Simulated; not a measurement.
# What a trial cell of Mg2O relaxes into

Level of theory: DFT PBE, scalar-relativistic, plane waves, PAW. Cutoff 420 eV, Gaussian smearing, Γ-centred meshes. Cell and atoms relax first on a coarse mesh, the cell is then made exact in the group found at 0.06 to 0.08 Å, and last on a converged mesh; the steps can't lower the symmetry of their start. No spin polarisation.

The guess for Mg2O was proposed by analogy with related compounds (P-3m1, No. 164). Its size is a guess.

Space group P-3m1 (No. 164). a = 3.100 Å, b = 3.100 Å, c = 4.940 Å, α = 90.00°, β = 90.00°, γ = 120.00°
```
atom  site  symmetry       x       y       z
  Mg    2d       3m. 0.3333  0.6667  0.2400
   O    1a      -3m. 0.0000  0.0000  0.0000
```

Formation energies are uncorrected and refer to the elements' standard structures at the same level (O₂ as a molecule).

Task: Describe the relaxed structure.

Result: The symmetry stays P-3m1 (No. 164). The end has the anti-cadmium iodide type. The volume per atom grows by 1.1 %, from 13.7 to 13.9 Å³. The shortest distance goes from 2.15 Å (Mg–O) to 2.17 Å (Mg–O). Conventional cell: a = 3.095 Å, c = 5.012 Å. Around Mg lie 3 O at 2.17 Å and 12 Mg at 3.06–3.10 Å; O has 6 Mg at 2.17 Å.

```
Mg O
1.0
     3.09491    0.00000    0.00000
    -1.54745    2.68027    0.00000
     0.00000    0.00000    5.01243
Mg O
2 1
Cartesian
  0.0000 1.7868 1.2393
  1.5475 0.8934 3.7732
  0.0000 0.0000 0.0000
```

Task: How does it come out in energy, and is it a metal?

Result: The formation energy is −1.58 eV/atom. The gap on the 12×12×8 mesh of the 3-atom cell is 0 eV (a metal).

The last run used Gaussian smearing of 0.10 eV. A structure relaxed within its symmetry needn't be a true minimum. Another cell of the same search, in P-3m1, lies 72 meV/atom lower, so this cell isn't the stable form at this level.

Wall time of the runs, where recorded: PBE single point (2 runs, 3 atoms), 8.8 to 9.3 s each; PBE cell relaxation (3 runs, 3 to 6 atoms), 17 to 88 s each. They ran on one thread of Intel Xeon at 2.5 GHz (Skylake/Cascade Lake). Launch command: `dft run input.yaml --threads 1 --pin off --max-ram 2560MiB --backend cpu --events-out ev --progress --plain --runs-dir out`. This isn't a like-for-like benchmark. The hosts were shared, and the program was a development build.
